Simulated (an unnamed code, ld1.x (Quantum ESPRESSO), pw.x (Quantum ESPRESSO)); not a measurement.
Equation-of-state test of one TM potential (Mo (Z = 42))

| Item | Value |
| --- | --- |
| Element | molybdenum (Mo) |
| Generator | ld1.x (Quantum ESPRESSO) 7.5 |
| Type | norm-conserving Troullier–Martins (Kleinman–Bylander form) |
| Functional | PBEsol |
| Relativity | scalar-relativistic |
| Frozen core | [Kr] |
| Valence charge | 6 |
| Reference configuration | 4d4 5s2 5p0 |
| Partial waves | 5s (bound): rc 2.70 bohr; 5p (bound, empty): rc 3.75 bohr; 4d (bound): rc 1.45 bohr |
| Local potential | all-electron potential smoothed inside 3.65 bohr (lloc = -2) |
| Core correction | a·sin(br)/r model core inside 1.20 bohr |

Crystal test: fcc Mo in pw.x 7.5, no spin, 14³ k-points, Fermi–Dirac smearing 0.01 Ry, cutoffs 70/280 Ry. The reference is all-electron LAPW (unnamed code) with the same functional, mesh and smearing; V0 and B0 come from Birch–Murnaghan fits to the pressures at five volumes. Errors are pseudo minus all-electron; Δ is the rms difference of the E(V) curves that follow from these fits, minima aligned, over ±6 % about the mean V0. Mesh and smearing are coarse, so the numbers serve the comparison and aren't converged zero-temperature values; the lattice is a test structure that the element need not adopt.

All-electron: a0 = 3.963 Å (V0 = 15.56 Å³/atom), B0 = 253.7 GPa.

Q: How far does the potential miss the all-electron equation of state?

A: mean pressure error (GPa): +36.85. The pressure does not cross zero within the volumes sampled, so no fit is given. The largest radius (3.75 bohr) exceeds half the bond length (2.65 bohr), so the spheres overlap, which is one possible source of error among others. This is a poor potential for the solid. Atomic configuration tests: 1 of 7 tests not solved or not reliable.

| V (Å³/atom) | P all-electron (GPa) | P pseudo (GPa) |
| --- | --- | --- |
| 14.770 | 14.63 | 58.85 |
| 15.158 | 6.95 | 47.05 |
| 15.547 | 0.18 | 36.62 |
| 15.936 | -5.80 | 27.39 |
| 16.324 | -11.08 | 19.21 |

Q: At the middle volume, how do free energy and pressure move when the wave cutoff is lowered (ecutrho kept at four times it)?

A:

```csv
cutoff (Ry),shift of F (meV/atom),shift of P (GPa)
32,+1021.3,-37.87
42,+154.1,-8.19
56,+8.1,-0.75
```

Input at the middle volume:

```
&control
  calculation='scf', prefix='x', pseudo_dir='./', outdir='./tmp', tstress=.true., disk_io='none'
/
&system
  ibrav=0, nat=1, ntyp=1, ecutwfc=70, ecutrho=280, nbnd=10,
  occupations='smearing', smearing='fd', degauss=0.01
/
&electrons
  conv_thr=1e-09, mixing_beta=0.4, electron_maxstep=70
/
ATOMIC_SPECIES
Mo 1.0 Mo.UPF
CELL_PARAMETERS angstrom
  0.00000000 1.98094401 1.98094401
  1.98094401 0.00000000 1.98094401
  1.98094401 1.98094401 0.00000000
ATOMIC_POSITIONS crystal
Mo 0.0000 0.0000 0.0000
K_POINTS automatic
14 14 14 0 0 0
```

```bash
pw.x < Mo.scf.in > Mo.scf.out
```

Lines of the output:

```
Message from routine setup:
     using ibrav=0 with symmetry is DISCOURAGED, use correct ibrav instead
     lattice parameter (alat)  =       5.2940  a.u.
     unit-cell volume          =     104.9164 (a.u.)^3
     number of electrons       =         6.00
     number of Kohn-Sham states=           10
     kinetic-energy cutoff     =      70.0000  Ry
     charge density cutoff     =     280.0000  Ry
     scf convergence threshold =      1.0E-09
     Exchange-correlation= PBESOL
     number of k points=   104  Fermi-Dirac smearing, width (Ry)=  0.0100
     iteration #  1     ecut=    70.00 Ry     beta= 0.40
     total energy              =     -29.28919679 Ry
     estimated scf accuracy    <       0.01113954 Ry
     iteration #  2     ecut=    70.00 Ry     beta= 0.40
     total energy              =     -29.28914491 Ry
     estimated scf accuracy    <       0.00179335 Ry
     iteration #  3     ecut=    70.00 Ry     beta= 0.40
     total energy              =     -29.28931095 Ry
     estimated scf accuracy    <       0.00010078 Ry
     iteration #  4     ecut=    70.00 Ry     beta= 0.40
     total energy              =     -29.28931553 Ry
     estimated scf accuracy    <       0.00000070 Ry
     iteration #  5     ecut=    70.00 Ry     beta= 0.40
     total energy              =     -29.28931553 Ry
     estimated scf accuracy    <       0.00000071 Ry
     iteration #  6     ecut=    70.00 Ry     beta= 0.40
     total energy              =     -29.28931565 Ry
     estimated scf accuracy    <          1.1E-09 Ry
     iteration #  7     ecut=    70.00 Ry     beta= 0.40
     the Fermi energy is    14.1560 ev
!    total energy              =     -29.28931565 Ry
     estimated scf accuracy    <          2.2E-10 Ry
     smearing contrib. (-TS)   =      -0.00545901 Ry
     The total energy is F=E-TS. E is the sum of the following terms:
     one-electron contribution =      11.37644826 Ry
     hartree contribution      =       0.42899260 Ry
     xc contribution           =     -19.04340361 Ry
     ewald contribution        =     -22.04589389 Ry
     convergence has been achieved in   7 iterations
          total   stress  (Ry/bohr**3)                   (kbar)     P=      366.17
     Message from routine punch:
     Nothing written, as per user request (disk_io='none')
```

The run at the middle volume (104 k-points, 7 iterations) took about 10 s on one core of a shared host (Neoverse-V2, 96 threads, 742 GiB, load 49).
